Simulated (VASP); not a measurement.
## A VASP 6.6.1 single-point calculation on Mg₂Sn

INCAR

```
NELM = 51
IBRION = -1
LREAL = .FALSE.
SIGMA = 0.02
LCHARG = .FALSE.
GGA = PE
ISIF = 2
NELECT = 17.98
LASPH = .TRUE.
PREC = Accurate
EDIFF = 1E-7
LWAVE = .FALSE.
NSW = 0
ALGO = Normal
NBANDS = 16
LMAXMIX = 6
ENCUT = 520
ISMEAR = -1
```

KPOINTS

```
KPOINTS created by Atomic Simulation Environment
0
Gamma
6 6 6
0 0 0
```

POSCAR

```
Sn Mg
 1.0000000000000000
     0.0000000000000000    3.3799352820999999    3.4475339877000000
     3.3799352820999999    0.0000000000000000    3.4475339877000000
     3.3799352820999999    3.3799352820999999    0.0000000000000000
 Sn  Mg
   1   2
Cartesian
  0.0000000000000000  0.0000000000000000  0.0000000000000000
  1.6899676410499997  1.6899676410499997  1.7237669938500000
  5.0699029231499990  5.0699029231499990  5.1713009815500000
```

The recommended PBE PAW datasets give the neutral cell 18 valence electrons.

Command

```
mpirun -np 1 vasp_std
```

**Question.** How does this run end, and what does it give?

**Answer.** It converged. Results: pressure -0.3 GPa.

OSZICAR

```
N       E                     dE             d eps       ncg     rms          rms(c)
DAV:   1     0.950628353559E+02    0.95063E+02   -0.78413E+03   976   0.107E+03
DAV:   2     0.203975680798E+00   -0.94859E+02   -0.91605E+02  1024   0.303E+02
DAV:   3    -0.757500176010E+01   -0.77790E+01   -0.77499E+01  1304   0.759E+01
DAV:   4    -0.777137360565E+01   -0.19637E+00   -0.19635E+00  1104   0.130E+01
DAV:   5    -0.777975685993E+01   -0.83833E-02   -0.83831E-02  1488   0.250E+00    0.319E+00
DAV:   6    -0.754440427306E+01    0.23535E+00   -0.20860E-01  1192   0.184E+00    0.177E+00
DAV:   7    -0.748210137260E+01    0.62303E-01   -0.19589E-01  1232   0.257E+00    0.464E-01
DAV:   8    -0.748375601624E+01   -0.16546E-02   -0.18137E-02  1216   0.149E+00    0.193E-01
DAV:   9    -0.748396858304E+01   -0.21257E-03   -0.19070E-03  1296   0.490E-01    0.546E-02
DAV:  10    -0.748393193869E+01    0.36644E-04   -0.20921E-04  1144   0.924E-02    0.228E-02
DAV:  11    -0.748394661652E+01   -0.14678E-04   -0.10745E-04  1120   0.820E-02    0.166E-02
DAV:  12    -0.748394611034E+01    0.50618E-06   -0.41655E-06  1184   0.170E-02    0.146E-02
DAV:  13    -0.748394585902E+01    0.25132E-06   -0.47624E-07  1256   0.647E-03    0.492E-03
DAV:  14    -0.748394593179E+01   -0.72764E-07   -0.34329E-06  1192   0.188E-02    0.618E-03
DAV:  15    -0.748394590688E+01    0.24908E-07   -0.11160E-07   880   0.266E-03
   1 F= -.74839459E+01 E0= -.74835767E+01  d E =-.738343E-03
```

Standard output (part)

```
POSCAR found type information on POSCAR SnMg
 POSCAR found :  2 types and       3 ions
 LDA part: xc-table for (Slater+PW92), standard interpolation
 POSCAR, INCAR and KPOINTS ok, starting setup
 WAVECAR not read
 entering main loop
 the old and the new charge density differ
    0.319E+00
```

The cell is charged and sits in a uniform background.

On sound settings PBE gives a gap of -0.29 eV on its mesh and a pressure of 0.0 GPa for the intended cell.

Timing: the VASP run behind this (3 atoms in its input) took 35 s on one MPI rank of Intel Xeon Platinum 8488C. The host was shared with other jobs.
